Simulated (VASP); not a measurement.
# C: GW0 in imaginary time, energies updated in G on PBE

C, Fd-3m (no. 227), 2 atoms in the cell. PBE, GW; PAW potentials C_GW (PBE set).

GW scheme: evGW0 low-scaling; Iterations: 4; Orbital cutoff (eV): 500; Response cutoff (eV): 200; Empty bands, in units of the plane waves under the response cutoff: 0.4; Frequency points: 12.

## Input

INCAR.step1:
```
SYSTEM = C
PREC = Accurate ; ENCUT = 500
ISMEAR = 0 ; SIGMA = 0.05
LASPH = .True. ; LREAL = .False.
GGA = PE ; ALGO = Normal
EDIFF = 1E-8 ; NELM = 150
LWAVE = .True. ; LCHARG = .False.
```

INCAR.step2, as INCAR.step1 but for:
```
- ALGO = Normal
- NELM = 150
+ ALGO = Exact
+ NELM = 1
+ ISTART = 1
+ NBANDS = 32
+ LOPTICS = .True.
```

INCAR.step3:
```
SYSTEM = C
PREC = Accurate ; ENCUT = 500
ISMEAR = 0 ; SIGMA = 0.05
LASPH = .True. ; LREAL = .False.
GGA = PE ; ALGO = EVGW0R
NBANDS = 32 ; NBANDSGW = 8
ENCUTGW = 200 ; NOMEGA = 12
PRECFOCK = Fast ; ISTART = 1
LWAVE = .False. ; LCHARG = .False.
NELMGW = 4 ; MAXMEM = 1800
LFOCKSTD = .True.
```

KPOINTS:
```
Automatic mesh
0
Gamma
  4 4 4
  0 0 0
```

POSCAR:
```
C
1.0
    0.0000000000      1.7833700000      1.7833700000
    1.7833700000      0.0000000000      1.7833700000
    1.7833700000      1.7833700000      0.0000000000
C
2
Direct
    0.7500000000      0.7500000000      0.7500000000
    0.5000000000      0.5000000000      0.5000000000
```

Commands (each step's output is kept before the next begins):
```
cat potpaw_PBE.64/C_GW/POTCAR > POTCAR
cp INCAR.step1 INCAR
mpirun -np 4 vasp_std > vasp.out
cp INCAR.step2 INCAR
mpirun -np 4 vasp_std > vasp.out
cp INCAR.step3 INCAR
mpirun -np 4 vasp_std > vasp.out
```

## Result

- Quasiparticle gap on the mesh (eV): 5.99
- Gap of the starting point on the mesh (eV): 4.43
- Quasiparticle gap at the zone centre (eV): 7.51
- Starting gap at the zone centre (eV): 5.58
- Correction of the gap between the band edges on the mesh (eV): 1.56
- Shift of the valence top (eV): -0.43
- Shift of the conduction bottom (eV): 1.13
- Z of the valence top at the zone centre: 0.83

Levels near the gap:

| k point | band | start (eV) | quasiparticle (eV) |
|---|---|---|---|
| 0 0 0 | 1 | -11.69 | -13.25 |
| 0 0 0 | 2 | 9.79 | 9.36 |
| 0 0 0 | 3 | 9.79 | 9.36 |
| 0 0 0 | 4 | 9.79 | 9.36 |
| 0 0 0 | 5 | 15.38 | 16.88 |
| 0 0 0 | 6 | 15.38 | 16.88 |
| 0 0 0 | 7 | 15.38 | 16.88 |
| 0 0 0 | 8 | 23.12 | 24.58 |
| 0.25 0.25 0 | 1 | -9.41 | -10.92 |
| 0.25 0.25 0 | 2 | 5.27 | 4.35 |
| 0.25 0.25 0 | 3 | 5.66 | 4.90 |
| 0.25 0.25 0 | 4 | 5.66 | 4.90 |
| 0.25 0.25 0 | 5 | 14.23 | 15.35 |
| 0.25 0.25 0 | 6 | 20.03 | 21.15 |
| 0.25 0.25 0 | 7 | 21.38 | 23.28 |
| 0.25 0.25 0 | 8 | 21.38 | 23.28 |

Gap by iteration:

| iteration | gap (eV) |
|---|---|
| 1 | 5.80 |
| 2 | 5.97 |
| 3 | 5.99 |
| 4 | 5.99 |

Limits: the sum over empty states is short: their number is 0.4 times that of the plane waves under the response cutoff.

VASP 6.6.1 took 182 s on 4 cores (Intel Xeon Platinum 8488C (Sapphire Rapids)), a shared host.
